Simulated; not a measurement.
**GaP: a single-point run**

Aim: a sound single-point run of GaP. The structure is shown as the input types it. The cell is built on a prototype (CsCl type) and needn't be the phase found in nature.

Method: density functional or hybrid calculation with the settings of its input, plane waves (as first typed).

18 further runs of the same task are left out: 7 for a known fault of the program, 10 that didn't finish, 1 set aside as unsound or not needed.

## Step 1: The starting structure

Symmetry: Pm-3m, No. 221, cubic system. The conventional cell has a = 3.186 Å, b = 3.186 Å, c = 3.186 Å, α = 90.00°, β = 90.00°, γ = 90.00°. Ga (site symmetry m-3m) is surrounded by 8 P at 2.76 Å. Around P (site symmetry m-3m) lie 8 Ga at 2.76 Å.

Structure file:

```cif
data_structure
_symmetry_space_group_name_H-M 'P 1'
_symmetry_Int_Tables_number 1
_cell_length_a 3.1864
_cell_length_b 3.1864
_cell_length_c 3.1864
_cell_angle_alpha 90.000
_cell_angle_beta 90.000
_cell_angle_gamma 90.000
_cell_volume 32.35
loop_
_atom_site_label
_atom_site_type_symbol
_atom_site_fract_x
_atom_site_fract_y
_atom_site_fract_z
_atom_site_occupancy
Ga1 Ga 0.00000 0.00000 0.00000 1
P1 P 0.50000 0.50000 0.50000 1
```

## Step 2: The calculation

input.yaml reads:

```yaml
crystal:
  lattice:
    - [3.186435077, 0.0, 0.0]
    - [0.0, 3.186435077, 0.0]
    - [0.0, 0.0, 3.186435077]
  atoms:
    - { symbol: Ga, position: [0.0, 0.0, 0.0] }
    - { symbol: P, position: [0.5, 0.5, 0.5] }
kpoints:
  mp_grid: { grid: [6, 6, 6] }
hamiltonian:
  xc: pbesol
scf:
  occupations: { method: fermi_dirac, width: 0.02 }
  n_extra_bands: 4
  mixing: { beta: 0.005 }
  max_iter: 70
output:
  forces: true
  stress: true
  eigenvalues: true
```

On the command line:

```
$ dft run input.yaml --threads 4 --pin off --max-ram 3686MiB --backend cpu --events-out ev --progress --plain --runs-dir out
```

**Question.** How will this run end, and is anything wrong with its input?

The program finished normally. That alone doesn't make the input a sound one.

In the input, scf.mixing.beta is 0.005. What could go wrong: mixing too weak. Here it converged all the same; such a setting changes the road, not the converged state.

The test: delete scf.mixing.beta (the default then holds).

Of two timed runs behind this (inputs of 2 atoms), the shorter took 0.4 s of wall time and the longer 0.41 s, on 4 threads (processor not recorded). Among them: PBEsol single point, 0.41 s. The program was a development build.
